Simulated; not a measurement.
The calculation used DFT PBE, scalar-relativistic, plane waves, PAW. All cells share a 420 eV cutoff and Γ-centred k meshes spaced about 0.3 Å⁻¹ or finer (0.25 for metals, 2π included). No spin polarisation.

Temperature and zero-point effects are left out.

Compare these two cells of BiTe₂O, each relaxed at this level.

A. Space group Immm (No. 71), orthorhombic, a = 4.269 Å, b = 4.381 Å, c = 11.794 Å. Bi has 2 O at 2.19 Å and 4 Te at 3.31 Å; Te has 4 Te at 3.17 Å, 2 Bi at 3.31 Å and 1 O at 3.37 Å; O is surrounded by 2 Bi at 2.19 Å and 2 Te at 3.37 Å.

B. Space group P-42_1m (No. 113), tetragonal, a = 7.185 Å, c = 4.220 Å. Bi has 4 Te at 3.21 Å and 4 Te at 3.50 Å; Te is surrounded by 1 O at 2.08 Å, 1 O at 3.12 Å, 2 Bi at 3.21 Å and 2 Bi at 3.50 Å; around O lie 2 Te at 2.08 Å.

Question: Which would you expect to be lower, and how large is the difference?

Answer: A is lower, by 53 meV/atom. A has space group Immm (No. 71), 27.6 Å³/atom and no gap on its mesh; B has space group P-42_1m (No. 113), 27.2 Å³/atom and no gap. Both come from trial cells of a structure search, whose lowest cell (Pmc2_1, 29.7 Å³/atom) lies 32 meV/atom below the lower of the two.

These runs have no spin–orbit coupling, which can matter for Bi and Te. In Immm an odd number of electrons in the primitive cell allows no gap without spin; a larger cell or a magnetic state could open one. Cells relaxed within their symmetry can be saddle points. Some structure types and database cells were kept out of the candidates from the start, so a known form may be missing.

Time and hardware: 3 of the runs behind this (PBE cell relaxation; inputs of 4 to 8 atoms) took 53 s to 12 min of wall time each, on 1 to 4 threads of Intel Xeon Platinum 8488C (Sapphire Rapids). Launch command of the longest: `dft run input.yaml --threads 1 --pin off --max-ram 2560MiB --backend cpu --events-out ev --progress --plain --runs-dir out`. The hosts were shared with other jobs. The program was a development build.
